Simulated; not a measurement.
The calculation used DFT PBE, scalar-relativistic, plane waves, PAW. Settings: cutoff 420 eV, Γ-centred meshes spaced at most about 0.3 Å⁻¹, and about 0.25 Å⁻¹ or finer for metals (2π included), Gaussian smearing. No spin polarisation.

All energies are static (0 K, no zero-point motion).

Compare these two cells of Ba2HgW2, each relaxed at this level.

A.

```yaml
crystal:
  lattice:
    - [3.70428, 0.00000, 0.00000]
    - [0.00000, 3.70428, 0.00000]
    - [0.00000, 0.00000, 10.91872]
  atoms:
    - { symbol: Ba, position: [0.50000, 0.50000, 0.76885] }
    - { symbol: Ba, position: [0.50000, 0.50000, 0.23115] }
    - { symbol: Hg, position: [0.00000, 0.00000, 0.00000] }
    - { symbol: W, position: [0.50000, 0.00000, 0.50000] }
    - { symbol: W, position: [0.00000, 0.50000, 0.50000] }
```

B.

```yaml
crystal:
  lattice:
    - [-1.73805, 1.73805, 11.53450]
    - [1.73805, -1.73805, 11.53450]
    - [1.73805, 1.73805, -11.53450]
  atoms:
    - { symbol: Ba, position: [0.38604, 0.38604, 0.00000] }
    - { symbol: Ba, position: [0.61396, 0.61396, 0.00000] }
    - { symbol: Hg, position: [0.00000, 0.00000, 0.00000] }
    - { symbol: W, position: [0.22940, 0.22940, 0.00000] }
    - { symbol: W, position: [0.77060, 0.77060, 0.00000] }
```

Problem. Which is lower in energy, and by how much?

Solution. B is lower, by 153 meV/atom. A has space group P4/mmm (No. 123), 30.0 Å³/atom and no gap on its mesh; B has space group I4/mmm (No. 139), 27.9 Å³/atom and no gap. Counting all near atoms (those within 1.25 times the shortest distance at each site), A has Ba 12, Hg 12, W 4 and B has Ba 13, Hg 12, W 4. The denser one is the lower, and pressure would at first widen the difference. Even the lower one lies +0.44 eV/atom against the reference forms of the elements (uncorrected), so neither is stable at this level. Both come from invented guesses.

Spin–orbit coupling, which can matter for Hg and W, is left out. Cells relaxed within their symmetry can be saddle points.
